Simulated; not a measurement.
**Which arrangement of a defect in cubic perovskite KZnF3 is lowest?**

Calculated with an electronic-structure code (density functional theory, PAW, plane waves); no spin–orbit coupling unless a column names it. Supercell K8Zn8F24H, charge +1, a = 8.105 Å, b = 8.105 Å, c = 8.105 Å, α = 90.00°, β = 90.00°, γ = 90.00°, the single k point (¼, ¼, ¼) without its symmetry partners. All starts hold the same atoms, so total energies compare directly. Each was relaxed with PBEsol in a fixed cell; other functionals are single points on PBEsol atoms.

Starts (places in fractions of the cell):
- start 1: H started at a second open point at (0.250, 0.500, 0.500)
- start 2: H started in the widest void at (0.500, 0.750, 0.500)
- start 3: H started on a F site and F started in the widest void, 3.51 Å apart on the ideal sites at (0.250, 0.250, 0.500; 0.500, 0.500, 0.250)
- start 4: an added H started as a split pair with a K atom at (0.500, 0.500, 0.500)
- start 5: H started midway between two neighbours at (0.375, 0.375, 0.500)
- start 6: an added H started as a split pair with a F atom at (0.250, 0.250, 0.500)
- start 7: H started on a Zn site and Zn started in the widest void, 2.87 Å apart on the ideal sites at (0.250, 0.250, 0.250; 0.500, 0.250, 0.500)
- start 8: an added H started as a split pair with a Zn atom at (0.250, 0.250, 0.250)

**Question.** Which start is likely to end lowest, and by about how much?

**Answer.** All starts ended in one structure, by their energies and neighbours.

```
  start  PBEsol energy above the lowest (eV)  HSE06 energy above the lowest (eV)  moment (μB; PBEsol, HSE06)     nearest atoms at the end (Å)
start 1                                 0.00                                0.00                 0 (no spin)  F 1.15, F 1.16, Zn 2.10, F 2.53
start 2                                 0.00                                0.00                 0 (no spin)  F 1.14, F 1.16, Zn 2.11, F 2.52
start 3                                 0.00                                0.00                 0 (no spin)  F 1.15, F 1.16, Zn 2.11, F 2.53
start 4                                 0.00                                0.00                 0 (no spin)  F 1.14, F 1.16, Zn 2.11, F 2.53
start 5                                 0.00                                0.00                 0 (no spin)  F 1.15, F 1.16, Zn 2.10, F 2.52
start 6                                 0.00                                0.00                 0 (no spin)  F 1.14, F 1.16, Zn 2.10, F 2.53
start 7                                 0.00                                0.00                 0 (no spin)  F 1.15, F 1.15, Zn 2.11, F 2.53
start 8                                 0.00                                0.00                 0 (no spin)  F 1.14, F 1.16, Zn 2.11, F 2.52
```

In start 3, start 7 an atom moved over 1.2 Å, so the end is another structure than the start's name says.

Nearest atoms count from the first placed atom, else from the first vacant site. Each end is a point of small forces, not tested as a minimum, and a lower structure may exist that no start reached. The ideal cubic host may itself distort, and open points of one kind can be equal by symmetry.

Wall times with 41 atoms in the input: PBEsol relaxation (8 runs), 45 s to 3.3 min each; HSE06 single point (8 runs), 83 to 93 s each. They ran on 7 threads of Arm Neoverse V2. Launch command: `dft run in.yaml --threads 7 --pin off --max-ram 13300MiB --runs-dir r --events-out ev --progress --plain`. The times give a sense of scale, and aren't a controlled comparison. The machines were shared, so the times are rough. The program was a development build.
